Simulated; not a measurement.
**BeRe: from a trial structure to a relaxed crystal**

Computed with DFT PBE, scalar-relativistic, plane waves, PAW. Cutoff 420 eV, Γ-centred k mesh, Gaussian smearing, no spin polarisation in the final step.

The start puts BeRe on the zinc blende structure type (F-43m, No. 216), with Be in place of Zn, Re in place of S, at a guessed volume.

```
Be Re
1.0
     0.00000    2.30545    2.30545
     2.30545    0.00000    2.30545
     2.30545    2.30545    0.00000
Be Re
1 1
Direct
  0.00000 0.00000 0.00000
  0.75000 0.75000 0.75000
```

Cell and atoms relax at zero pressure; the relaxation can't lower the symmetry of the start. After a coarse first stage the cell is made exact in the group found at 0.06 Å.

Formation energies are uncorrected and refer to the elements' standard structures at the same level.

Task: What does it relax into?

Result: It keeps F-43m (No. 216). The result has the zinc blende structure. Conventional cell: a = 4.941 Å. Around Be lie 4 Re at 2.14 Å; around Re lie 4 Be at 2.14 Å.

Space group F-43m (No. 216). a = 4.941 Å, b = 4.941 Å, c = 4.941 Å, α = 90.00°, β = 90.00°, γ = 90.00°
```
atom site symmetry x y z
  Be    4a      -43m  0.0000  0.0000  0.0000
  Re    4c      -43m  0.2500  0.2500  0.2500
```

Task: What are its volume, energy, density and gap?

Result: The volume per atom is 15.08 Å³. The density is 10.75 g/cm³ and the energy over the elements is 2.03 eV/atom. The gap on the 20×20×20 mesh is 0 eV (a metal).

The final run used a 20×20×20 mesh on its 2-atom cell and 0.10 eV smearing. The k mesh leaves about 4 meV/atom of noise in metals. Spin–orbit coupling is left out. A later test with randomly moved atoms lowered the energy by 2020 meV/atom on a coarse mesh, so it isn't stable against such moves and is likely a saddle point held by symmetry. The steps took roughly 50 core-seconds in all.